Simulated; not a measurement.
A free-standing GaSe-type monolayer of InSe, relaxed with r2SCAN in a plane-wave code. The sheet's in-plane cell has a = 4.037 Å, b = 4.037 Å (γ = 120.0°), and its outermost atoms lie 5.32 Å apart along the normal. In is surrounded by 3 Se at 2.65 Å and 1 In at 2.80 Å; Se is surrounded by 3 In at 2.65 Å.

The axes x, y and z are those of this cell:
```yaml
crystal:
  lattice:
    - [4.03722, 0.00000, 0.00000]
    - [-2.01861, 3.49634, 0.00000]
    - [0.00000, 0.00000, 33.76518]
  atoms:
    - { symbol: In, position: [0.33333, 0.66667, 0.36719] }
    - { symbol: In, position: [0.33333, 0.66667, 0.28437] }
    - { symbol: Se, position: [0.66667, 0.33333, 0.40457] }
    - { symbol: Se, position: [0.66667, 0.33333, 0.24699] }
```
The sheet repeats along a and b alone.

Unstrained: With PBE the valence top lies at k = (-0.094, 0.177, 0) and the conduction bottom at Γ, 1.517 eV higher; the smallest vertical gap, at Γ, is 1.595 eV. The r2SCAN gap is indirect, 1.940 eV (Γ–K (0.25 of the way from Γ) to Γ), below the direct gap of 2.002 eV at Γ. Meshes: PBE 12×12×1, r2SCAN 12×12×1. Strains are changes of length per length, and xy shears are angles. After each strain the atoms were relaxed again with r2SCAN in this cell and within any symmetry left, so distortions that break it or need a larger cell weren't tested; points keep the names that they have in the unstrained zone. These are computed values for a spin-unpolarised cell that may be hypothetical; none is a measurement.

Q: Estimate what uniaxial -1.0 % along y, other directions held does to the gap.

A: PBE: the gap goes from 1.517 to 1.602 eV (+0.085 eV); the edges go from (-0.094, 0.177, 0) → Γ to (-0.073, 0.188, 0) → Γ.

Q: Apply in-plane biaxial +2.0 %. How far does the gap move, against the unstrained cell?

A: PBE: the gap goes from 1.517 to 1.174 eV (-0.343 eV); the edges go from (-0.094, 0.177, 0) → Γ to Γ–K (0.25) → Γ.

Q: Apply xy shear, engineering strain (angle) -1.0 %. How far does the gap move, against the unstrained cell?

A: PBE: the gap goes from 1.517 to 1.513 eV (-0.004 eV); the edges go from (-0.094, 0.177, 0) → Γ to (0.104, 0.073, 0) → Γ.

Q: Estimate what in-plane biaxial -2.5 % does to the gap.

A: PBE: the gap goes from 1.517 to 1.953 eV (+0.436 eV); the edges go from (-0.094, 0.177, 0) → Γ to (-0.104, 0.219, 0) → Γ.

Spin-orbit coupling is left out, which matters wherever the heavy atoms make up the band edges.

Coordinates of k points refer to the reciprocal vectors of the primitive cell of the runs.

For some runs the program warns that the potential is rough where the density is thin, which bears on empty states near the vacuum.

Wall times with 4 atoms in the input: PBE single point (5 runs), 7.7 to 28 s each; r2SCAN single point, 21 s. They ran on 4 threads of Arm Neoverse V2. Launch command: `dft run input.yaml --threads 4 --pin off --max-ram 5529MiB --backend cpu --events-out ev --progress --plain --runs-dir out`. This isn't a like-for-like benchmark. The hosts were shared, so the times are rough. The program was a development build.
